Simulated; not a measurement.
# Relaxation of In2GaAs2

The start is In2GaAs2, a borrowed structure type, volume estimated. Where does it settle when we relax cell and atoms, and what is it like there?

Computed, not measured: unnamed code, DFT, PBE, no spin polarisation, plane waves, PAW.

## (1) The structure

It takes space group R-3m (No. 166, trigonal). Conventional cell: a = 4.048 Å, b = 4.048 Å, c = 25.366 Å, α = 90.00°, β = 90.00°, γ = 120.00°. Around Ga (site symmetry -3m) lie 6 As at 2.98 Å. In (site symmetry 3m) has 3 As at 2.67 Å as nearest neighbours. As (site symmetry 3m) is surrounded by 3 In at 2.67 Å and 3 Ga at 2.98 Å.

As a file:

```
Ga In As
1.0
     2.02407    3.50580    0.00000
    -2.02407    3.50580    0.00000
     0.00000   -2.33720    8.45533
Ga In As
1 2 2
Cartesian
  0.0000 2.3372 4.2277
  0.0000 4.6744 1.0837
  0.0000 0.0000 7.3716
  0.0000 0.0000 2.3786
  0.0000 4.6744 6.0768
```

The first density is read from a saved solution for the starting cell.

## (2) The relaxation

input.yaml reads:

```yaml
crystal:
  lattice:
    - [2.024074, 3.5058, 0.0]
    - [-2.024074, 3.5058, 0.0]
    - [0.0, -2.3372, 8.455326]
  atoms:
    - { symbol: Ga, position: [0.5, 0.5, 0.5] }
    - { symbol: In, position: [0.70939, 0.70939, 0.12817] }
    - { symbol: In, position: [0.29061, 0.29061, 0.87183] }
    - { symbol: As, position: [0.09377, 0.09377, 0.28131] }
    - { symbol: As, position: [0.90623, 0.90623, 0.71869] }
  symmetry: { tolerance: 0.0003 }
kpoints:
  mp_grid: { grid: [6, 6, 6], shift: [0, 0, 0] }
magnetization:
  spin_polarized: false
scf:
  occupations: { method: fermi_dirac }
  lower_state_search: "off"
hamiltonian:
  pseudopotentials: { kind: paw }
  xc: pbe
basis:
  ecutwfc: 420
  fft_grid_basis: typed
relax:
  max_steps: 80
  cell: { p_target: 0.0 }
  f_tol: 0.03
output:
  forces: true
  stress: true
  eigenvalues: true
  bader: true
  populations: true
  elf: true
  write_potential: true
  volumetric_format: npy
  dos:
    e_range: [-12, 8]
    de: 0.05
    projected: { site_lists: { As: [As], Ga: [Ga], In: [In] } }
  write_density: true
checkpoint:
  read: saved_state
```

The run is started by

```sh
dft run input.yaml --threads 2 --pin off --max-ram 2560MiB --backend cpu --events-out ev --progress --plain --runs-dir out
```

The log of the run, shortened:

```text
Warning: checkpoint.read: basis.xc_grid differs: saved 1, current 2 (points along each axis for each point of the dense box; where the key is left out runs that use forces, runs that use the stress, dielectric runs by a finite field, finite-displacement phonons, runs of [...]
Warning: RAYON_NUM_THREADS=2 ignored (pool sized by the plan → 2); use --threads N
[...]
Pseudopotentials: kind: paw
Pseudopotential: Ga, paw, valence charge 13, recommended cutoff 420 eV (normal), Ga.paw
Pseudopotential: In, paw, valence charge 13, recommended cutoff 420 eV (normal), In.paw
Pseudopotential: As, paw, valence charge 15, recommended cutoff 420 eV (normal), As.paw
Functional definition: PBE
[...]
Crystal: 5 atoms, lattice volume = 119.998 Å³
Basis set: ecut = 420 eV, 2339 PW (Γ), exchange–correlation on 60×60×120 points (8 copies of the dense FFT grid, shifted against one another)
Bands: 42, of which v1, the nominal top of the filled ones, is band 35 counted from 1 (34 counted from 0)
Symmetry: 12 space group operations
Space group: R-3m (ITA 166), of the structure as read, at distance tolerance 1.5e-3 Å
k-points: 32 of 216
[...]
SCF iter   1: F=—  HF=-24690.770394 eV  |F-HF|=—  |Δ(HF+E_count)|=         —  Δρ=9.87e-4  dr2=1.72e-3  ethr=3.03e-6  ⟨swp⟩=2.6  Hψ=7921  notcnv=0
[...]
relax step   1: F+E_penalty+E_count = -24690.77015533 eV  Δ(F+E_penalty+E_count) = +0.000e0 eV  max|allowed force component| = 1.031e0 eV/Å  Δτ_max = 0.0000 Å  P = +1.636 GPa  Ω = 119.998 Å³  (7 SCF iters, dr2 threshold 1.00e-7 eV, accepted)
[...]
relax step   2: F+E_penalty+E_count = -24691.05411095 eV  Δ(F+E_penalty+E_count) = -2.840e-1 eV  max|allowed force component| = 5.379e-1 eV/Å  Δτ_max = 0.1945 Å  P = -1.535 GPa  Ω = 123.493 Å³  energy of the carried Pulay correction = -8.272e-4 eV  (9 SCF iters, dr2 threshold 5.00e-7 eV, accepted)
[...]
relax step   3: F+E_penalty+E_count = -24691.19489307 eV  Δ(F+E_penalty+E_count) = -1.408e-1 eV  max|allowed force component| = 1.694e-1 eV/Å  Δτ_max = 0.1940 Å  P = +0.210 GPa  Ω = 117.103 Å³  energy of the carried Pulay correction = +7.036e-4 eV  (9 SCF iters, dr2 threshold 5.00e-7 eV, accepted)
[...]
SCF iter   5: F=—  HF=-24691.205343 eV  |F-HF|=—  |Δ(HF+E_count)|=   5.02e-6  Δρ=3.01e-5  dr2=3.41e-6  ethr=2.52e-8  ⟨swp⟩=2.0  Hψ=2424  notcnv=0
```

## (3) The log goes on: semilocal partner

The log, continued, shortened:

```text
SCF iter   6: F=-24691.205342 eV  HF=-24691.205343 eV  |F-HF|=3.07e-7  |Δ(HF+E_count)|=   1.34e-7  Δρ=1.29e-5  dr2=4.28e-7  ethr=7.25e-10  ⟨swp⟩=7.3  Hψ=9351  notcnv=0
[...]
relax step   4: F+E_penalty+E_count = -24691.20534228 eV  Δ(F+E_penalty+E_count) = -1.045e-2 eV  max|allowed force component| = 3.508e-2 eV/Å  Δτ_max = 0.0321 Å  P = +0.045 GPa  Ω = 116.916 Å³  energy of the carried Pulay correction = +7.497e-4 eV  (6 SCF iters, dr2 threshold 5.00e-7 eV, accepted)
[...]
relax step   5: F+E_penalty+E_count = -24691.20585140 eV  Δ(F+E_penalty+E_count) = -5.091e-4 eV  max|allowed force component| = 9.407e-4 eV/Å  Δτ_max = 0.0062 Å  P = -0.025 GPa  Ω = 116.952 Å³  energy of the carried Pulay correction = +7.407e-4 eV  (6 SCF iters, dr2 threshold 7.69e-8 eV, accepted)
[...]
    - [-4.867176227962342e-34, -2.308272152721687, 8.448547063721612]
  atoms:
    - { symbol: Ga, position: [0.5, 0.5, 0.49999999999999994] }
    - { symbol: In, position: [0.711139600309007, 0.711139600309007, 0.13341880092702124] }
    - { symbol: In, position: [0.28886039969099286, 0.28886039969099286, 0.8665811990729786] }
    - { symbol: As, position: [0.10830869170866488, 0.10830869170866488, 0.32492607512599464] }
    - { symbol: As, position: [0.8916913082913351, 0.8916913082913351, 0.6750739248740053] }
--- Löwdin populations: 5 sites ---
  site symbol       q [e]
     0     Ga     12.9691
     1     In     12.8557
     2     In     12.8557
     3     As     15.1122
     4     As     15.1122
  spilling = 0.001377 (of n_electrons = 69.000000)
--- Bader charges: 5 sites ---
  site symbol  charge [e]  shift [e]
     0     Ga      0.6006     0.0001
     1     In      0.3996     0.0000
     2     In      0.3996     0.0000
     3     As     -0.6999     0.0000
     4     As     -0.6999     0.0000
  estimated error of the sums over rays = 3.9e-4 e
```

Wall time 89 s (2 threads of an x86-64 CPU, shared host); peak memory 0.55 GiB.

The steps of the relaxation:

| step | energy from step 1 (eV/cell) | largest force component (eV/Å) | pressure (GPa) | volume (Å³) |
| --- | --- | --- | --- | --- |
| 1 | 0.0000 | 1.0308 | 1.64 | 120.00 |
| 2 | -0.2840 | 0.5379 | -1.54 | 123.49 |
| 3 | -0.4247 | 0.1694 | 0.21 | 117.10 |
| 4 | -0.4352 | 0.0351 | 0.04 | 116.92 |
| 5 | -0.4357 | 0.0009 | -0.02 | 116.95 |
| 6 | -0.4350 | 0.0009 | -0.03 | 116.95 |

Step 1 is the start. Step 6 repeats the geometry before on a plane-wave basis chosen anew for that cell, so the energy can jump there without any move; the table keeps such jumps.

| input's cell | before | after | change |
| --- | --- | --- | --- |
| a (Å) | 4.048 | 3.998 | -1.2 % |
| b (Å) | 4.048 | 3.998 | -1.2 % |
| c (Å) | 8.772 | 8.758 | -0.2 % |
| α (°) | 103.34 | 103.19 | -0.15° |
| β (°) | 103.34 | 103.19 | -0.15° |
| volume (Å³/atom) | 24.00 | 23.39 | -2.5 % |

The largest move, 0.37 Å, apart from the change of the cell, is shared by several atoms, As5 among them.

## (4) Total and projected density of states

Counts of states in windows (eV from the Fermi level; tetrahedra), total and projected:

| from | to | total | As p | Ga s | Ga p | In s | In p |
| --- | --- | --- | --- | --- | --- | --- | --- |
| -8.0 | -7.0 | 0.09 | 0.02 | 0.01 | 0.00 | 0.04 | 0.02 |
| -7.0 | -6.0 | 1.91 | 0.63 | 0.43 | 0.02 | 0.47 | 0.24 |
| -6.0 | -5.0 | 1.79 | 0.58 | 0.28 | 0.07 | 0.50 | 0.21 |
| -5.0 | -4.0 | 1.61 | 0.62 | 0.13 | 0.11 | 0.46 | 0.16 |
| -4.0 | -3.0 | 1.62 | 0.69 | 0.07 | 0.20 | 0.26 | 0.29 |
| -3.0 | -2.0 | 2.65 | 1.32 | 0.06 | 0.39 | 0.26 | 0.53 |
| -2.0 | -1.0 | 2.65 | 1.46 | 0.06 | 0.27 | 0.16 | 0.61 |
| -1.0 | 0.0 | 2.71 | 1.60 | 0.07 | 0.16 | 0.20 | 0.61 |
| 0.0 | 1.0 | 2.13 | 0.67 | 0.28 | 0.16 | 0.28 | 0.61 |
| 1.0 | 2.0 | 1.20 | 0.28 | 0.09 | 0.16 | 0.17 | 0.36 |
| 2.0 | 3.0 | 2.09 | 0.34 | 0.04 | 0.36 | 0.21 | 0.90 |
| 3.0 | 4.0 | 3.39 | 0.61 | 0.10 | 0.58 | 0.30 | 1.35 |

## (5) How the electrons are shared

By element, from the tables in the log (a charge is positive for electrons lost): Löwdin charges also hold the electrons that the projection spills.

| element | atoms | Bader charge (e) | Bader volume (Å³) | Löwdin charge (e) |
| --- | --- | --- | --- | --- |
| Ga | 1 | +0.60 | 16.2 | +0.03 |
| In | 2 | +0.40 | 24.8 | +0.14 |
| As | 2 | -0.70 | 25.6 | -0.11 |

## (6) Maps of the fields

Maps in the plane spanned by a and b at height 0.500 along c (axes of the input's cell), one cell: a runs left to right (12 points from zero), b bottom to top (12 points), 60° apart. Inside the augmentation spheres the fields are the smooth ones.

Valence density. Values in e/Å³, 12 rows by 12 columns:
```
 0.10  0.10  0.12  0.14  0.14  0.12  0.10  0.10  0.10  0.11  0.11  0.10
 0.11  0.12  0.15  0.19  0.22  0.19  0.15  0.12  0.11  0.11  0.12  0.11
 0.12  0.14  0.19  0.32  0.47  0.47  0.32  0.19  0.14  0.12  0.11  0.11
 0.11  0.14  0.22  0.47  1.27  2.34  1.27  0.47  0.22  0.14  0.11  0.10
 0.10  0.12  0.19  0.47  2.34 15.70 15.80  2.34  0.47  0.19  0.12  0.10
 0.09  0.10  0.15  0.32  1.27 15.80 52.10 15.80  1.27  0.32  0.15  0.10
 0.10  0.10  0.12  0.19  0.47  2.34 15.80 15.70  2.34  0.47  0.19  0.12
 0.11  0.10  0.11  0.14  0.22  0.47  1.27  2.34  1.27  0.47  0.22  0.14
 0.12  0.11  0.11  0.12  0.14  0.19  0.32  0.47  0.47  0.32  0.19  0.14
 0.11  0.11  0.12  0.11  0.11  0.12  0.15  0.19  0.22  0.19  0.15  0.12
 0.10  0.10  0.11  0.11  0.10  0.10  0.10  0.12  0.14  0.14  0.12  0.10
 0.09  0.10  0.11  0.12  0.11  0.10  0.09  0.10  0.11  0.12  0.11  0.10
```

ELF. Ten even steps from '0' (0.01) to '9' (0.56):
```
223443223553
334444433555
444444444455
344432344433
234420024432
124430903442
223442002443
333444323444
455444444444
355533444443
235532234432
123432123432
```

Atoms within 0.2 Å of the plane, in fractions of a and b: Ga at (0.50, 0.50).

Along short contacts, where the density is least:

| contact | length (Å) | minimum at (fraction) | density (e/Å³) | ELF |
| --- | --- | --- | --- | --- |
| Ga1–As4 | 2.741 | 0.45 | 0.279 | 0.45 |
| In2–As4 | 2.819 | 0.47 | 0.283 | 0.38 |
| In2–In3 | 3.227 | 0.50 | 0.154 | 0.36 |

## (7) Outcome

```
                                                 quantity                                                                        value
                                                    moves                                                                            4
                                            energy gained                                                                87.1 meV/atom
                                             largest move                                                                  0.37 Å (As)
                     space group (0.01 Å), before / after                                                                  R-3m / R-3m
                                                     cell  a = 3.998 Å, b = 3.998 Å, c = 8.758 Å, α = 103.19°, β = 103.19°, γ = 60.00°
                                                   volume                                                       23.39 Å³/atom (-2.5 %)
                                      pressure at the end                                                                    -0.03 GPa
           formation energy (elements from separate runs)                                                                -0.04 eV/atom
                                                character                                                                        metal
density of states, mean within 0.25 eV of the Fermi level                                                          2.2 per eV per cell
                                            Bader charges                                               Ga +0.60, In +0.40, As -0.70 e
```

The volume shrank by 2.5 %, and the largest move of an atom is 0.37 Å apart from the change of the cell; the energy fell by 87.1 meV per atom. With 12 symmetry operations imposed, the end may be a saddle point towards distortions that break them. It is a metal; within 0.25 eV of the Fermi level the density of states averages 2.2 per eV per cell, mostly As p (47 %) and In p (26 %). Ga loses most charge (+0.60 e on average) and As gains most (-0.70 e). Set against separate runs on the elements (alpha-Ga (Cmce), In body-centred tetragonal, As grey arsenic (A7)), it forms at -0.04 eV per atom, which says nothing yet of rival compounds.

Caveats: the k mesh is coarse for a cell without a gap.
